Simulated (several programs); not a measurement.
Mg2Si (antifluorite) from semi-empirical methods to plane-wave DFT

Measured values to be reproduced:
- volume: 21.22 Å³ an atom (from the lattice constants; cubic a; 300 K; a printed reference work on physical properties of semiconductors by crystal structure)

Mg2Si in the antifluorite structure, relaxed with r2SCAN in the unnamed code, was computed with several methods. The symmetry is Fm-3m (No. 225, cubic); conventional cell a = 6.338 Å, 21.22 Å³ an atom. Si has 8 Mg at 2.74 Å; Mg has 4 Si at 2.74 Å. Spin-unpolarised throughout.

```
Si Mg
1.0
     0.00000    3.16896    3.16896
     3.16896    0.00000    3.16896
     3.16896    3.16896    0.00000
Si Mg
1 2
Direct
  0.00000 0.00000 0.00000
  0.25000 0.25000 0.25000
  0.75000 0.75000 0.75000
```

Gaps and times are for a single point on this cell; volume and bulk modulus come from each method's own relaxation or energy curve at fixed shape. Times are rough, from shared hosts (Arm Neoverse V2; NVIDIA H100 80GB HBM3), and each method has its own mesh and cell size. PM6 (MOPAC), PM7 (MOPAC), GFN1-xTB (tblite) treat a cluster of cells at its zone centre, which samples few k points: where these miss a band edge, the gap comes out too large for that reason alone. Gaps from k meshes are read at a limited set of points (mesh, symmetry points, PBE's band edges), so each method's own least gap may be somewhat smaller. xTB and the PM methods were fitted mostly to molecules, and can miss a solid's gap by electronvolts. Minimal bases can be far off for gaps. Times of the plane-wave ladder aren't listed, since it ran on unlike processors and cards. GLLB-SC's gap includes the derivative discontinuity. G0W0 is at finite bands, cutoff and mesh. d marks a direct gap, i an indirect one (no mark: not told apart), a dash a value that wasn't computed or didn't pass its checks.

```tsv
method	kind	gap (eV)	own volume (Å³/atom)	bulk modulus (GPa)	atoms computed	processor time
light PBE (260 eV and a coarse mesh)	light plane-wave	0.16 i	–	–	3	0.57 s
PBE	semilocal	0.20 i	21.47	54	3	–
r2SCAN	semilocal	0.45 i	21.22	58	3	–
GFN1-xTB (tblite)	tight binding	0	–	–	cluster	–
PM7 (MOPAC)	semi-empirical	5.55	–	–	cluster	–
PM6 (MOPAC)	semi-empirical	2.21	–	–	cluster	–
PBE/SZV (CP2K)	small basis	overlap 1.63	–	–	3	–
GLLB-SC (GPAW)	model potential	0.64	–	–	3	–
PBE/single zeta (GPAW)	small basis	0.50 i	–	–	3	–
PBE/DZVP (CP2K)	small basis	0.31 i	–	–	3	–
G0W0@r2SCAN (180 eV screening cutoff)	many-body	0.68	–	–	3	–
G0W0@PBE (260 eV screening cutoff)	many-body	0.59	–	–	3	–
```

Against r2SCAN (0.45 eV) and with closed or daggered gaps left aside, the nearest gap at the points sampled is that of PBE/single zeta (GPAW) (+0.05 eV) and the farthest that of PM7 (MOPAC) (+5.10 eV). r2SCAN is only a yardstick of convenience: semilocal gaps usually lie below measured ones, which GLLB-SC and hybrids aim to mend.

Runs without a result: GFN2-xTB (tblite) (single point).

Comparison with experiment:
- Volume, measured 21.22 Å³ an atom: PBE +1.2 %, r2SCAN 0.0 %.
The calculations are for a static lattice; samples hold vibrations, temperature and, in optical gaps, excitons. A measured value is shown where most reports agree with it, and only for the quantities listed.
